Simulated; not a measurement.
Theory: DFT PBE, scalar-relativistic, plane waves, PAW. Settings: cutoff 420 eV, Γ-centred meshes spaced at most about 0.3 Å⁻¹, and about 0.25 Å⁻¹ or finer for metals (2π included), Gaussian smearing. No spin polarisation in the final relaxations.

These are static total energies at zero pressure. All come from trial cells, and lower structures may exist.

Task: These unrelaxed guesses for AlIn2Sb3 are each relaxed within their symmetry. Order them by the energy at which they end, lowest first.
A.

```cif
data_structure
_symmetry_space_group_name_H-M 'Pmm2'
_symmetry_Int_Tables_number 25
_cell_length_a 5.6925
_cell_length_b 8.8732
_cell_length_c 3.1067
_cell_angle_alpha 90.000
_cell_angle_beta 90.000
_cell_angle_gamma 90.000
_cell_volume 156.92
loop_
_atom_site_label
_atom_site_type_symbol
_atom_site_symmetry_multiplicity
_atom_site_Wyckoff_symbol
_atom_site_fract_x
_atom_site_fract_y
_atom_site_fract_z
_atom_site_occupancy
Al1 Al 1 b 0.00000 0.50000 0.00000 1
In1 In 2 g 0.00000 0.83333 0.00000 1
Sb1 Sb 2 h 0.50000 0.83333 0.25000 1
Sb2 Sb 1 d 0.50000 0.50000 0.25000 1
```

B.

```cif
data_structure
_symmetry_space_group_name_H-M 'P3m1'
_symmetry_Int_Tables_number 156
_cell_length_a 4.1978
_cell_length_b 4.1978
_cell_length_c 10.2826
_cell_angle_alpha 90.000
_cell_angle_beta 90.000
_cell_angle_gamma 120.000
_cell_volume 156.92
loop_
_atom_site_label
_atom_site_type_symbol
_atom_site_symmetry_multiplicity
_atom_site_Wyckoff_symbol
_atom_site_fract_x
_atom_site_fract_y
_atom_site_fract_z
_atom_site_occupancy
Al1 Al 1 a 0.00000 0.00000 0.33333 1
In1 In 1 b 0.33333 0.66667 0.00000 1
In2 In 1 c 0.66667 0.33333 0.66667 1
Sb1 Sb 1 b 0.33333 0.66667 0.75000 1
Sb2 Sb 1 c 0.66667 0.33333 0.41667 1
Sb3 Sb 1 a 0.00000 0.00000 0.08333 1
```

Result: B (ends in P3m1, 0 meV/atom), A (ends in Pmm2, 220 meV/atom).

These runs have no spin–orbit coupling, which can matter for Sb. Cells relaxed within their symmetry can be saddle points. Some types were kept out of the candidates beforehand, so the set may lack a known form.

Time and hardware: of two of the runs behind this (PBE cell relaxation; inputs of 6 atoms), the shorter needed 5.5 min of wall time and the longer 8.9 min, on one thread of Intel Xeon Platinum 8259CL (Skylake/Cascade Lake). Launch command: `dft run input.yaml --threads 1 --pin off --max-ram 2560MiB --backend cpu --events-out ev --progress --plain --runs-dir out`. The hosts were shared, and the program was a development build.
